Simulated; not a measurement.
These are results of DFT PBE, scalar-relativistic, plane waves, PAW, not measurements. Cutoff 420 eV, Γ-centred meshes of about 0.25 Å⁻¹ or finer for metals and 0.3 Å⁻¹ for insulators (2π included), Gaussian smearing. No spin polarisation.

Temperature and zero-point effects are left out.

Two forms of Si3Br were relaxed alike.

A.

```xyz
8
Lattice="1.9506 1.1262 15.1669 -1.9506 1.1262 15.1669 0.0000 -2.2524 15.1669" Properties=species:S:1:pos:R:3 pbc="T T T"
Si    0.0000    0.0000    3.5184
Si    0.0000    0.0000   17.9276
Si    0.0000    0.0000   15.5568
Si    0.0000    0.0000   29.9440
Si    0.0000    0.0000   41.9824
Si    0.0000    0.0000   27.5732
Br    0.0000    0.0000    5.7632
Br    0.0000    0.0000   39.7376
```

B.

```xyz
16
Lattice="3.9278 0.0000 0.0000 0.0000 17.4501 0.0000 0.0000 0.0000 5.8107" Properties=species:S:1:pos:R:3 pbc="T T T"
Si    0.0000    4.1268    2.1189
Si    1.9639    4.1268    0.7864
Si    0.0000   13.3233    3.6918
Si    1.9639   13.3233    5.0243
Si    0.0000   11.5374    2.1431
Si    1.9639   11.5374    0.7623
Si    1.9639    9.6680    5.0676
Si    1.9639    7.7821    0.7431
Si    0.0000    9.6680    3.6484
Si    0.0000    7.7821    2.1623
Si    0.0000    5.9127    3.6676
Si    1.9639    5.9127    5.0484
Br    0.0000    2.0590    2.9521
Br    1.9639    2.0590    5.7640
Br    0.0000   15.3911    2.8586
Br    1.9639   15.3911    0.0467
```

**Question.** Which is lower in energy, and by how much?

**Answer.** A is lower, by 52 meV/atom. A has space group R-3m (No. 166), 25.0 Å³/atom and a gap of 0.90 eV on its mesh; B has space group Pmna (No. 53), 24.9 Å³/atom and a gap of 1.03 eV. A and B both hold Si–Si nets. In A, Si on its first site has 1 Br at 2.24 Å and 3 Si at 2.38 Å; around Si on its second site lie 4 Si at 2.37–2.38 Å; around Br lies 1 Si at 2.24 Å; 1 more site not described. In B, Si on its first site is surrounded by 1 Br at 2.23 Å and 3 Si at 2.36–2.37 Å; around Si on its second site lie 4 Si at 2.36–2.40 Å; Br has 1 Si at 2.23 Å; 1 more site not described. Both come from trial cells of a structure search.

No dispersion correction is applied, so the spacing and binding between layers, chains or molecules are poorly described (R-3m, Pmna), and this can change margins and order among such cells. Kohn–Sham gaps at this level usually fall short of measured ones. With atoms moved at random, A and B came back.

Cost: of two of the runs behind this (PBE cell relaxation; inputs of 8 to 16 atoms), the shorter took 6.5 min of wall time and the longer 7 min, on one thread of Intel Xeon at 2.7 GHz. Launch command: `dft run input.yaml --threads 1 --pin off --max-ram 2560MiB --backend cpu --events-out ev --progress --plain --runs-dir out`. The hosts were shared with other jobs. The program was a development build.
